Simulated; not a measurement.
The calculation used DFT PBE, scalar-relativistic, plane waves, PAW. All cells share a 420 eV cutoff and Γ-centred k meshes spaced about 0.3 Å⁻¹ or finer (0.25 for metals, 2π included). No spin polarisation.

Relaxed forms of Ca₅SiN₂:

Cell 1. Space group I4/mmm (No. 139), tetragonal, a = 4.776 Å, c = 15.555 Å. Around Ca on a site of symmetry 4/mmm lie 2 N at 2.44 Å, 8 Ca at 3.25 Å and 4 Si at 3.38 Å; around Ca on a site of symmetry 2mm lie 2 N at 2.40 Å, 2 Si at 3.25 Å and 7 Ca at 3.25–3.38 Å; around Si lie 12 Ca at 3.25–3.38 Å; around N lie 5 Ca at 2.40–2.44 Å.

Cell 2. Space group Cmmm (No. 65), orthorhombic, a = 4.893 Å, b = 14.635 Å, c = 4.871 Å. Ca on a site of symmetry mmm is surrounded by 2 N at 2.41 Å, 4 Ca at 3.17 Å and 4 Si at 3.45 Å; around Ca on a site of symmetry m2m lie 3 N at 2.42–2.45 Å, 8 Ca at 3.40–3.48 Å and 2 Si at 3.48 Å; Si has 4 Ca at 3.17 Å and 8 Ca at 3.45–3.48 Å; around N lie 6 Ca at 2.41–2.47 Å; 1 more site not described.

Problem. Order them by Kohn–Sham gap, widest first, and say which is lowest in energy.

Solution. Gaps on the mesh: 0.43 eV for cell 1, none for cell 2. Lowest in energy is cell 2; cell 1 lies 142 meV/atom higher. The widest gap doesn't belong to the lowest form. Counting Ca or Si atoms around N (for each partner element, those within 1.25 times its shortest distance or 1.15 times the sum of covalent radii, where it is the nearest in units of that sum or under 1.3): cell 1 (I4/mmm, 22.2 Å³/atom) has N 5; cell 2 (Cmmm, 21.8 Å³/atom) has N 6.

Gaps are read on each cell's k mesh and can be smaller between its points; Kohn–Sham gaps at this level usually fall short of measured ones, and a small gap can close altogether. With atoms moved at random, cell 2 came back. Cell 1 had no clear such test and can be a saddle point. Some candidate types were left out of the draw beforehand, so a known form may be missing.

Wall time of the runs, where recorded: PBE cell relaxation (2 runs, 8 atoms), 2.9 to 3.8 min each on one thread; PBE phonon run, 7.6 min on 3 threads. They ran on Arm Neoverse V2. Launch command of the longest: `dft run input.yaml --threads 3 --pin off --max-ram 7680MiB --backend cpu --events-out ev --progress --plain --runs-dir out`. Each time covers all that its run computed. The hosts were shared, and the program was a development build.
